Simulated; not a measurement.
Level: PBE, no spin polarisation; 420 eV; 5×5×5 Γ-centred mesh; gaussian occupations (width 0.0428 eV); the program, fixed geometry.

Computed maps in the lattice plane spanned by a (left to right, 6.00 Å, 18 points from zero) and b (bottom to top, 6.00 Å, 18 points from zero), 90° apart, at height 0.750 along c. The fields are smooth PAW ones with compensation charges, not the true ones near nuclei.

Valence density. Digits on a logarithmic scale: 0 up to 0.03 e/Å³, each further digit a factor of 1.6, 9 from 1.3 e/Å³ up:
```
864310000123579999
964310000024579999
864310000024579999
764310000123568999
654321111223456777
543333333333445555
333344444443333443
223456666544322222
123567898754311000
023579999864310000
024579999964310000
023579999864310000
123568999764310000
123456777654321111
233345555443332222
433333333333344444
543322222223456666
754311000123567898
```

The cell is GaCuTe2. Which atoms lie within 0.2 Å of this plane, and where (fractions of a and b)?

Te at (0.38, 0.38), Te at (0.88, 0.88). The whole cell:
```
Te Cu Ga
1.0
     0.00000    5.99962    0.00000
     5.99962    0.00000    0.00000
     2.99981    2.99981   -5.92533
Te Cu Ga
4 2 2
Cartesian
  4.4997 4.4997 -4.4440
  1.4999 4.4997 -1.4813
  7.4995 7.4995 -4.4440
  4.4997 1.4999 -1.4813
  0.0000 0.0000 0.0000
  2.9998 5.9996 -2.9627
  2.9998 2.9998 0.0000
  5.9996 2.9998 -2.9627
```

Origin: a known structure type with other elements, at an estimated volume, so it need not be a known compound.

Time and hardware: the run behind this (8 atoms in its input) needed 2 min of wall time on one thread (processor not recorded). The program was a development build.
